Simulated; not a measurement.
Level of theory: DFT PBE, scalar-relativistic, plane waves, PAW. All cells share a 420 eV cutoff and Γ-centred k meshes spaced at most about 0.3 Å⁻¹ (about 0.25 or finer for metals, 2π included). No spin polarisation.

All energies are static (0 K, no zero-point motion).

Task: Which of these relaxed structures of ZrNb₂N₃ is the lowest in energy?
A.

```cif
data_structure
_symmetry_space_group_name_H-M 'P-3m1'
_symmetry_Int_Tables_number 164
_cell_length_a 3.1698
_cell_length_b 3.1698
_cell_length_c 7.7297
_cell_angle_alpha 90.000
_cell_angle_beta 90.000
_cell_angle_gamma 120.000
_cell_volume 67.26
loop_
_atom_site_label
_atom_site_type_symbol
_atom_site_symmetry_multiplicity
_atom_site_Wyckoff_symbol
_atom_site_fract_x
_atom_site_fract_y
_atom_site_fract_z
_atom_site_occupancy
Zr1 Zr 1 a 0.00000 0.00000 0.00000 1
Nb1 Nb 2 d 0.66667 0.33333 0.33673 1
N1 N 1 b 0.00000 0.00000 0.50000 1
N2 N 2 d 0.66667 0.33333 0.82604 1
```

B.

```cif
data_structure
_symmetry_space_group_name_H-M 'P6_3/mmc'
_symmetry_Int_Tables_number 194
_cell_length_a 3.0555
_cell_length_b 3.0555
_cell_length_c 16.6936
_cell_angle_alpha 90.000
_cell_angle_beta 90.000
_cell_angle_gamma 120.000
_cell_volume 134.97
loop_
_atom_site_label
_atom_site_type_symbol
_atom_site_symmetry_multiplicity
_atom_site_Wyckoff_symbol
_atom_site_fract_x
_atom_site_fract_y
_atom_site_fract_z
_atom_site_occupancy
Zr1 Zr 2 a 0.00000 0.00000 0.00000 1
Nb1 Nb 4 f 0.33333 0.66667 0.66413 1
N1 N 2 c 0.66667 0.33333 0.75000 1
N2 N 4 f 0.33333 0.66667 0.08564 1
```

C.

```cif
data_structure
_symmetry_space_group_name_H-M 'Cm'
_symmetry_Int_Tables_number 8
_cell_length_a 10.2663
_cell_length_b 3.1067
_cell_length_c 5.6468
_cell_angle_alpha 90.000
_cell_angle_beta 108.071
_cell_angle_gamma 90.000
_cell_volume 171.21
loop_
_atom_site_label
_atom_site_type_symbol
_atom_site_symmetry_multiplicity
_atom_site_Wyckoff_symbol
_atom_site_fract_x
_atom_site_fract_y
_atom_site_fract_z
_atom_site_occupancy
Zr1 Zr 2 a 0.64485 0.50000 0.82365 1
Nb1 Nb 2 a 0.58556 0.00000 0.32477 1
Nb2 Nb 2 a 0.85065 0.50000 0.53275 1
N1 N 2 a 0.97196 0.00000 0.43708 1
N2 N 2 a 0.74694 0.00000 0.67656 1
N3 N 2 a 0.70005 0.50000 0.20519 1
```

Result: B. The next of these, A, lies 45 meV/atom higher. Forms: B P6_3/mmc; A P-3m1; C Cm. Counting N atoms around Nb and Zr (those within 1.25 times the shortest such distance or 1.15 times the sum of covalent radii, 1.27 where that leaves under three): B has Zr 6, Nb 6; A has Zr 6, Nb 6; C has Zr 4, Nb 5. All come from invented guesses.

Cells relaxed within their symmetry can be saddle points. Some types were kept out of the candidates beforehand, so the set may lack a known form.
